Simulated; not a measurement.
Two states of NiF2

```
Ni F
1.0
     4.75856    0.00000    0.00000
     0.00000    4.75856    0.00000
     0.00000    0.00000    3.12805
Ni F
2 4
Cartesian
  0.0000 0.0000 0.0000
  2.3793 2.3793 1.5640
  1.4466 1.4466 0.0000
  3.3120 3.3120 0.0000
  3.8259 0.9327 1.5640
  0.9327 3.8259 1.5640
```

Single point with PBE, with U_eff = 2.33 eV on Ni d (all-electron-ortho-atomic projectors). Cutoff 420 eV, PAW datasets, 5×5×8 Γ-centred k mesh, fermi-dirac filling (width 0.0106 eV).

State A: Ni1 up, Ni2 down (collinear spin). State B: Ni1 up, Ni2 up (collinear spin).

Q: Compare the two self-consistent states.

A: State A is lower by 11.5 meV an atom at zero smearing.

| state | free energy (meV/atom) | largest moment in a small sphere (μB) | net moment (μB/cell) | gap on mesh (eV) | pressure (GPa) | largest force (eV/Å) |
| --- | --- | --- | --- | --- | --- | --- |
| A | 0.0 | 1.69 | 0.00 | 3.01 | -1.6 | 0.01 |
| B | 11.5 | 1.72 | 4.00 | 2.50 | -1.2 | 0.04 |

Origin: a known structure type with other elements, at an estimated volume, so it need not be a known compound. Caveats: gaps of Fe, Co and Ni magnets come out low on these datasets; an odd or shifted mesh can miss the band edges, so this level's true gap may be smaller.

Of two timed runs behind this (inputs of 6 atoms), the shorter needed 39 s of wall time and the longer 53 s, on one thread (processor not recorded). The program was a development build.
